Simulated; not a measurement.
# BP: band gap under strain

Aim: follow the gap of BP built on the zincblende prototype through these states: -2.5 % biaxial strain in x and y, z held; +4.5 % strain along z alone; -1.7 % strain along [111] alone. The table at the end shows which levels were run.

The runs shown are made with an electronic-structure code. PAW datasets, plane waves. Computed at 0 K without zero-point motion; spin polarisation is off.

**1. The cell**

The unstrained cell was relaxed with r2SCAN; in each strained cell the atoms were relaxed again with r2SCAN. Names of k-points are those of the unstrained zone, where strain can split equivalent points. First state: -2.5 % biaxial strain in x and y, z held.

Space group I-4m2 (No. 119), tetragonal; conventional cell a = 3.128 Å, c = 4.537 Å, 11.10 Å³ an atom. B has 4 P at 1.93 Å; P has 4 B at 1.93 Å.

Coordinates:

```cif
data_structure
_symmetry_space_group_name_H-M 'I-4m2'
_symmetry_Int_Tables_number 119
_cell_length_a 3.1280
_cell_length_b 3.1280
_cell_length_c 4.5366
_cell_angle_alpha 90.000
_cell_angle_beta 90.000
_cell_angle_gamma 90.000
_cell_volume 44.39
loop_
_atom_site_label
_atom_site_type_symbol
_atom_site_symmetry_multiplicity
_atom_site_Wyckoff_symbol
_atom_site_fract_x
_atom_site_fract_y
_atom_site_fract_z
_atom_site_occupancy
B1 B 2 a 0.00000 0.00000 0.00000 1
P1 P 2 d 0.50000 0.00000 0.25000 1
```

**2. -2.5 % biaxial strain in x and y, z held: PBE**

The input, input.yaml:

```yaml
crystal:
  lattice:
    - [0.0, 2.2118346121, 2.2683156724]
    - [2.2118346121, 0.0, 2.2683156724]
    - [2.2118346121, 2.2118346121, 0.0]
  atoms:
    - { symbol: B, position: [0.0, 0.0, 0.0] }
    - { symbol: P, position: [0.25, 0.25, 0.25] }
kpoints:
  mp_grid: { grid: [10, 10, 10] }
  band_path:
    path:
      - [0.0, 0.0, 0.0]
      - [-0.5, -0.5, 0.0]
      - [-0.375, -0.375, 0.25]
      - [-0.375, 0.0, 0.375]
      - [0.0, 0.0, 0.5]
      - [-0.5, -0.25, 0.25]
      - [0.0, 0.4, 0.4]
    npoints: 1
hamiltonian:
  xc: pbe
scf:
  occupations: { method: fermi_dirac, width: 0.02 }
  n_extra_bands: 4
output:
  forces: true
  stress: true
  eigenvalues: true
```

Started as:

```
$ dft run input.yaml --threads 4 --pin off --max-ram 3686MiB --backend cpu --events-out ev --progress --plain --runs-dir out
```

Further steps of the session: -2.5 % biaxial strain in x and y, z held: r2SCAN; -2.5 % biaxial strain in x and y, z held: HSE06; +4.5 % strain along z alone: PBE; +4.5 % strain along z alone: r2SCAN; +4.5 % strain along z alone: HSE06; -1.7 % strain along [111] alone: PBE; -1.7 % strain along [111] alone: r2SCAN; -1.7 % strain along [111] alone: HSE06.

**Question.** What will these runs give?

The runs gave:

Least gap in eV (negative: overlap):

```
                                   state   PBE  r2SCAN  HSE06
-2.5 % biaxial strain in x and y, z held  0.98    1.14   1.70
             +4.5 % strain along z alone  0.98    1.13   1.69
         -1.7 % strain along [111] alone  1.11    1.28   1.84
```

In words: Where both were run, the HSE06 gap lies +0.71 to +0.73 eV from PBE's, each on its own k points. In PBE the gap is least under +4.5 % strain along z alone (0.98 eV) and largest under -1.7 % strain along [111] alone (1.11 eV).

Wall-clock times with 2 atoms in the input: PBE single point (3 runs), 1.8 to 2.1 s each; r2SCAN single point (3 runs), 3.1 to 3.4 s each; HSE06 single point (3 runs), 19 to 21 s each. They ran on 4 threads (processor not recorded). Each time covers all that its run computed. The program was a development build.
